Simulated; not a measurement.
The cell of GaSe4 is invented: species swapped into a database cell of Pd4S (P-42_1c, No. 114), with Se on the Pd sites and Ga on the S sites. Its size is a rough estimate.

```
CELL_PARAMETERS angstrom
6.01053 0.00000 0.00000
0.00000 6.01053 0.00000
0.00000 0.00000 6.56260
ATOMIC_POSITIONS crystal
Ga 0.50000 0.50000 0.50000
Ga 0.00000 0.00000 0.00000
Se 0.76813 0.35236 0.84217
Se 0.85236 0.26813 0.34217
Se 0.14764 0.73187 0.34217
Se 0.64764 0.76813 0.15783
Se 0.26813 0.14764 0.65783
Se 0.73187 0.85236 0.65783
Se 0.23187 0.64764 0.84217
Se 0.35236 0.23187 0.15783
```

All numbers below come from DFT PBE, scalar-relativistic, plane waves, PAW. Cutoff 420 eV, Gaussian smearing, Γ-centred meshes. Cell and atoms relax first on a coarse mesh, the cell is then made exact in the group found at 0.06 to 0.08 Å, and last on a converged mesh; the steps can't lower the symmetry of their start. No spin polarisation.

A guess keeps its type if space group and coordination stay and the shape of the cell changes little (axis ratios within about 15 %, angles within 6°); the volume may change.

**Question.** Does this structure survive the relaxation?

**Answer.** It doesn't keep its type. The symmetry stays P-42_1c (No. 114). The volume per atom grows by 17.2 %, from 23.7 to 27.8 Å³. The shortest distance goes from 2.74 Å (Ga–Se) to 2.38 Å (Se–Se). The ratio c/a of the conventional cell changes by a factor of 1.67. Counting neighbours within 15 % of an atom's shortest distance, the start has Ga 8, Se 2 and the end Ga 4, Se 2. In detail, at the end Ga is surrounded by 4 Se at 2.48 Å; Se has 1 Se at 2.38 Å and 1 Ga at 2.48 Å.

```cif
data_structure
_symmetry_space_group_name_H-M 'P-42_1c'
_symmetry_Int_Tables_number 114
_cell_length_a 5.3398
_cell_length_b 5.3398
_cell_length_c 9.7446
_cell_angle_alpha 90.000
_cell_angle_beta 90.000
_cell_angle_gamma 90.000
_cell_volume 277.85
loop_
_atom_site_label
_atom_site_type_symbol
_atom_site_symmetry_multiplicity
_atom_site_Wyckoff_symbol
_atom_site_fract_x
_atom_site_fract_y
_atom_site_fract_z
_atom_site_occupancy
Ga1 Ga 2 a 0.50000 0.50000 0.50000 1
Se1 Se 8 e 0.81367 0.37840 0.89347 1
```

Energies over the elements count from the elements' standard structures at the same level, with no fitted energy shifts.

**Question.** At what energy does it end?

**Answer.** −0.11 eV/atom.

The last run used a 6×6×4 mesh (in the run's order of axes) for its 10-atom cell and Gaussian smearing of 0.10 eV. No dispersion correction is applied, so the spacing and binding between layers, chains or molecules are poorly described. The reference form of Se is held partly by dispersion forces, which this level lacks. Symmetry constrained the relaxation, so the result can be a saddle point. Another cell of the same search, in P-3m1, lies 22 meV/atom lower, so this cell isn't the stable form at this level.

Time and hardware: 4 of the runs behind this (PBE cell relaxation; inputs of 10 atoms) took 2 to 23 min of wall time each, on one thread of Intel Xeon at 2.7 GHz. Launch command: `dft run input.yaml --threads 1 --pin off --max-ram 2560MiB --backend cpu --events-out ev --progress --plain --runs-dir out`. The hosts were shared, and the program was a development build.
